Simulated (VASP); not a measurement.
# Cd: training a machine-learned force field on the fly

Cd, P6_3/mmc (no. 194), 16 atoms in the cell. PBE, on-the-fly training of a machine-learned force field; PAW potentials Cd (PBE set).

Ensemble: NpT.

## Input

INCAR.step1:
```
  GGA = PE
  PREC = Normal
  ENCUT = 360
  EDIFF = 1E-5
  NELM = 60
  ALGO = Fast
  LREAL = Auto
  LASPH = T
  ISMEAR = -1
  SIGMA = 0.05
  ISYM = 0
  LWAVE = F
  LCHARG = F
  IBRION = 0
  NSW = 2500
  POTIM = 4.0
  TEBEG = 160
  TEEND = 694
  MDALGO = 3
  ISIF = 3
  LANGEVIN_GAMMA = 10
  LANGEVIN_GAMMA_L = 10
  PMASS = 100
  RANDOM_SEED = 473114 0 0
  ML_LMLFF = T
  ML_MODE = train
  KPAR = 4
  NCORE = 2
```

INCAR.step2, as INCAR.step1 but for:
```
- NSW = 2500
- TEBEG = 160
- TEEND = 694
+ NSW = 1250
+ TEBEG = 1128
+ TEEND = 1128
```

INCAR.step3, as INCAR.step2 but for:
```
- NSW = 1250
- TEEND = 1128
+ NSW = 2500
+ TEEND = 564
```

INCAR.step4:
```
  GGA = PE
  PREC = Normal
  ENCUT = 360
  EDIFF = 1E-5
  NELM = 60
  ALGO = Fast
  LREAL = Auto
  LASPH = T
  ISMEAR = -1
  SIGMA = 0.05
  ISYM = 0
  LWAVE = F
  LCHARG = F
  ML_LMLFF = T
  ML_MODE = refit
  KPAR = 4
  NCORE = 2
```

KPOINTS:
```
k-points
0
Gamma
  2 2 3
```

ICONST:
```
LA 1 2 0
LA 1 3 0
LA 2 3 0
LR 1 0
LR 2 0
LR 3 0
S 1 0 0 0 0 0 0
S 0 1 0 0 0 0 0
S 0 0 1 0 0 0 0
S 0 0 0 1.7320508 -1 0 0
S 0 0 0 0.94291627 0 -1 0
```

POSCAR.step1:
```
Cd
1.0
    5.9577400000      0.0000000000      0.0000000000
    0.0000000000     10.3191083784      0.0000000000
    0.0000000000      0.0000000000      5.6176500000
Cd
16
Direct
    0.2500000000      0.0833333333      0.7500000000
    0.2500000000      0.5833333333      0.7500000000
    0.7500000000      0.0833333333      0.7500000000
    0.7500000000      0.5833333333      0.7500000000
    0.0000000001      0.3333333333      0.7500000000
    0.0000000001      0.8333333333      0.7500000000
    0.5000000000      0.3333333333      0.7500000000
    0.5000000000      0.8333333333      0.7500000000
    0.0000000000      0.1666666667      0.2500000000
    0.0000000000      0.6666666667      0.2500000000
    0.5000000000      0.1666666667      0.2500000000
    0.5000000000      0.6666666667      0.2500000000
    0.2500000000      0.4166666667      0.2500000000
    0.2500000000      0.9166666666      0.2500000000
    0.7499999999      0.4166666667      0.2500000000
    0.7499999999      0.9166666666      0.2500000000
```

Commands (each step's output is kept before the next begins):
```
cat potpaw_PBE.64/Cd/POTCAR > POTCAR
cp INCAR.step1 INCAR
cp POSCAR.step1 POSCAR
mpirun -np 8 vasp_std > vasp.out
cp ML_ABN ../ML_AB1
cp ML_ABN ML_AB
cp INCAR.step2 INCAR
mpirun -np 8 vasp_std > vasp.out
cp ML_ABN ../ML_AB1
cp CONTCAR POSCAR
cp ML_ABN ML_AB
cp INCAR.step3 INCAR
mpirun -np 8 vasp_std > vasp.out
cp ML_ABN ../ML_AB1
cp ML_FFN ../ML_FFB
cp ML_ABN ML_AB
cp INCAR.step4 INCAR
mpirun -np 8 vasp_std > vasp.out
cp ML_FFN ../ML_FF
```

## Result

- Force error on the training data (eV/Å): 0.0476
- Energy error on the training data (eV/atom): 0.01355
- Steps with first-principles forces: 276
- Steps in all: 6250

Stages of the training:

| From (K) | To (K) | Steps | With first-principles forces | Force error (eV/Å) |
|---|---|---|---|---|
| 160 | 694 | 2500 | 156 | 0.0387 |
| 1128 | 1128 | 1250 | 82 | 0.0445 |
| 1128 | 564 | 2500 | 38 | 0.0454 |

ICONST holds the cell's shape from the second stage on; the first runs without it.

The force field was trained in 6250 steps, 276 of them with a first-principles calculation.

VASP 6.6.1 took 4430 s on 8 cores (Intel Xeon Platinum 8559C (Emerald Rapids)), a shared host.
